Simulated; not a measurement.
## 7 guesses for BeTeS3 and where they end

Computed with an electronic-structure code, DFT PBE, scalar-relativistic, plane waves, PAW. Settings: cutoff 420 eV, Γ-centred meshes spaced at most about 0.3 Å⁻¹, and about 0.25 Å⁻¹ or finer for metals (2π included), Gaussian smearing. No spin polarisation in the final relaxations.

Each guess was relaxed in cell and atoms at zero pressure, within the symmetry of its start. These are static total energies at zero pressure. Coordination counts S atoms around Be and Te (those within 1.25 times the shortest such distance or 1.15 times the sum of covalent radii; a plus sign parts nearer from farther groups; the shortest distance is added where it is long for a bond).

| guess | made from | start group | V start (Å³/atom) | end group | V end (Å³/atom) | coordination at the end | gap on mesh (eV) | E over the lowest end (meV/atom) |
| --- | --- | --- | --- | --- | --- | --- | --- | --- |
| 1 | Sc3InN type | Pm-3m | 21.8 | Pm-3m (cubic perovskite) | 25.5 | Be 12 from 3.6 Å, Te 6 | 0 | 1172 |
| 2 | CoBiO3 type | P4mm | 18.3 | P4mm | 20.2 | Be 1+4, Te 4+4 | 0 | 90 |
| 3 | random cell | P6/mmm | 23.9 | P6/mmm | 27.1 | Be 2, Te 3 | 0 | 575 |
| 4 | random cell | P-62m | 25.1 | P-62m | 25.5 | Be 12 from 3.5 Å, Te 3+3 | 0 | 1069 |
| 5 | random cell | Cmmm | 22.3 | Cmmm | 20.6 | Be 4+4 from 3.2 Å, Te 2 | 0 | 666 |
| 6 | GaNi3As type | P-6m2 | 20.5 | P-6m2 | 26.1 | Be 3, Te 6 | 0.55 | 0 |
| 7 | KAgF3 type | Cmmm | 19.8 | ? | ? | ? | ? | ? |

Guess 7 as it starts:

```cif
data_structure
_symmetry_space_group_name_H-M 'Cmmm'
_symmetry_Int_Tables_number 65
_cell_length_a 6.6321
_cell_length_b 6.7222
_cell_length_c 4.4493
_cell_angle_alpha 90.000
_cell_angle_beta 90.000
_cell_angle_gamma 90.000
_cell_volume 198.36
loop_
_atom_site_label
_atom_site_type_symbol
_atom_site_symmetry_multiplicity
_atom_site_Wyckoff_symbol
_atom_site_fract_x
_atom_site_fract_y
_atom_site_fract_z
_atom_site_occupancy
Be1 Be 2 b 0.50000 0.00000 0.00000 1
Te1 Te 2 d 0.00000 0.00000 0.50000 1
S1 S 4 e 0.25000 0.75000 0.00000 1
S2 S 2 c 0.50000 0.00000 0.50000 1
```

Question: Fill in the missing row: what does this guess relax into, and where does it rank?

Answer: It ends in the cubic perovskite type, space group Pm-3m (No. 221), with a = 4.404 Å, 17.1 Å³/atom and no gap. It lies 0.38 eV/atom over the lowest end, above guess 2 and below guess 3. Counting S atoms around Be and Te, this end has Be 6, Te 12 from 3.1 Å and the lowest (guess 6) has Be 3, Te 6.

Space group Pm-3m (No. 221). a = 4.404 Å, b = 4.404 Å, c = 4.404 Å, α = 90.00°, β = 90.00°, γ = 90.00°
```tsv
atom	site	symmetry	x	y	z
Be	1b	m-3m	0.5000	0.5000	0.5000
Te	1a	m-3m	0.0000	0.0000	0.0000
S	3c	4/mm.m	0.5000	0.0000	0.5000
```

The zero of energy is the elements' standard structures at the same level; no fitted shifts are applied.

Question: Is the lowest end bound against the elements?

Answer: Yes: its formation energy is −0.122 eV/atom. Whether it is stable depends on the other phases of the system, which aren't compared here.

No dispersion correction is applied, so the spacing and binding between layers, chains or molecules are poorly described (P-6m2, P4mm, P6/mmm), and this can change margins and order among such cells. These runs have no spin–orbit coupling, which can matter for Te. Kohn–Sham gaps at this level usually fall short of measured ones. The missing spin–orbit coupling can work the other way here. The reference forms of S and Te are held partly by dispersion forces, which this level lacks. Cells relaxed within their symmetry can be saddle points. A lower structure may well exist outside this small set. Some types were kept out of the candidates beforehand, so the set may lack a known form.

Time and hardware: 7 of the runs behind this (PBE cell relaxation; inputs of 5 to 10 atoms) took 21 s to 3 min of wall time each (median 1.7 min), on one thread of Arm Neoverse V1. Launch command: `dft run input.yaml --threads 1 --pin off --max-ram 2560MiB --backend cpu --events-out ev --progress --plain --runs-dir out`. The hosts were shared with other jobs. The program was a development build.
